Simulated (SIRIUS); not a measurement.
**SiC in SIRIUS: the effect of functional**

Crystal: SiC.

```
Si C
1.0
     2.97508    0.00000    0.00000
     0.00000    4.20842    0.00000
    -1.40385    0.00000    4.77498
Si C
2 2
Direct
  0.86244 0.25000 0.21333
  0.13756 0.75000 0.78667
  0.58702 0.25000 0.68406
  0.41298 0.75000 0.31594
```

The cell was built by a generator and needn't be a form met in nature.

Alike in all runs:

| Item | Value |
| --- | --- |
| Program | SIRIUS 7.10.0 |
| Task | single point |
| Potentials or basis | PseudoDojo 0.4.1 PBE standard (scalar relativistic) |
| Cutoff | 1127 eV |
| Density cutoff | 4507 eV |
| k mesh | 5 × 3 × 3 |
| Occupations | fermi-dirac, width 0.05 eV |
| Spin | no spin polarisation |

```tsv
functional	pressure (GPa)	largest force (eV/Å)
LDA	-29.3	1.33
PBE	?	?
PBEsol	-29.2	1.33
RPBE	-25.4	1.36
revPBE	-25.7	1.36
BLYP	-18.6	1.42
PW91	-25.6	1.36
AM05	-30.1	1.32
BP86	-24.3	1.38
EV93PW91	-21.4	1.39
HCTH407	-27.5	1.34
```

Question: What does the run with functional PBE give?

Answer: Pressure -26.4 GPa; largest force 1.35 eV/Å.

Caveats: all runs use coarse meshes; the potentials were made for another functional, which shifts forces and pressure (some runs); the pressure on the cell as given is tens of GPa (some runs); forces of over 1 eV/Å show positions far from the minimum, so gaps and moduli don't describe the material at rest (some runs); the potentials were made for a functional far from this one (some runs).

Cost: 11 timed runs behind this (inputs of 4 atoms) took 33 to 34 s of wall time each (median 34 s), on one thread of Arm Neoverse V1. Among them: LDA single point, 33 s; BLYP single point, 34 s; AM05 single point, 34 s; PW91 single point, 34 s; revPBE single point, 34 s; PBEsol single point, 34 s. The times give a sense of scale, and aren't a controlled comparison. The hosts were shared with other jobs, which can slow a run.
